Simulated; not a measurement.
All numbers below come from DFT PBE, scalar-relativistic, plane waves, PAW. Cutoff 420 eV, Γ-centred meshes of about 0.25 Å⁻¹ or finer for metals and 0.3 Å⁻¹ for insulators (2π included), Gaussian smearing. No spin polarisation.

Temperature and zero-point effects are left out.

Two forms of AlN were relaxed alike.

A.

```
Al N
1.0
     5.62121    0.00000    0.00000
     0.00000    5.62121    0.00000
     0.00000    0.00000    2.99090
Al N
4 4
Direct
  0.39975 0.83247 0.41078
  0.60025 0.16753 0.91078
  0.16753 0.39975 0.16078
  0.83247 0.60025 0.66078
  0.62282 0.82851 0.89416
  0.37718 0.17149 0.39416
  0.17149 0.62282 0.64416
  0.82851 0.37718 0.14416
```

B.

```
Al N
1.0
     0.00000    2.20162    2.20162
     2.20162    0.00000    2.20162
     2.20162    2.20162    0.00000
Al N
1 1
Cartesian
  0.0000 0.0000 0.0000
  1.1008 1.1008 1.1008
```

Task: Which is lower in energy, and by how much?

Result: B is lower, by 0.38 eV/atom. A has space group P4_3 (No. 78), 11.8 Å³/atom and a gap of 2.66 eV on its mesh; B has the zinc blende type, space group F-43m (No. 216), 10.7 Å³/atom and a gap of 3.31 eV. The denser one is the lower, and pressure would at first widen the difference. In A, Al has 4 N at 1.88–1.99 Å; N is surrounded by 4 Al at 1.88–1.99 Å. In B, Al has 4 N at 1.91 Å; N has 4 Al at 1.91 Å. Both come from trial cells of a structure search. The part of the Crystallography Open Database at hand lists AlN in space groups No. 186, 225; no cell shown has one of them.

Kohn–Sham gaps at this level usually fall short of measured ones. With atoms moved at random, B came back. A had no clear such test and can be a saddle point.

Wall-clock times, where recorded: PBE cell relaxation (2 runs, 2 to 8 atoms), 5 to 43 s each on one thread; PBE phonon run, 73 s on 3 threads. They ran on Arm Neoverse V1. Launch command of the longest: `dft run input.yaml --threads 3 --pin off --max-ram 7680MiB --backend cpu --events-out ev --progress --plain --runs-dir out`. This isn't a like-for-like benchmark. The hosts were shared, so the times are rough. The program was a development build.
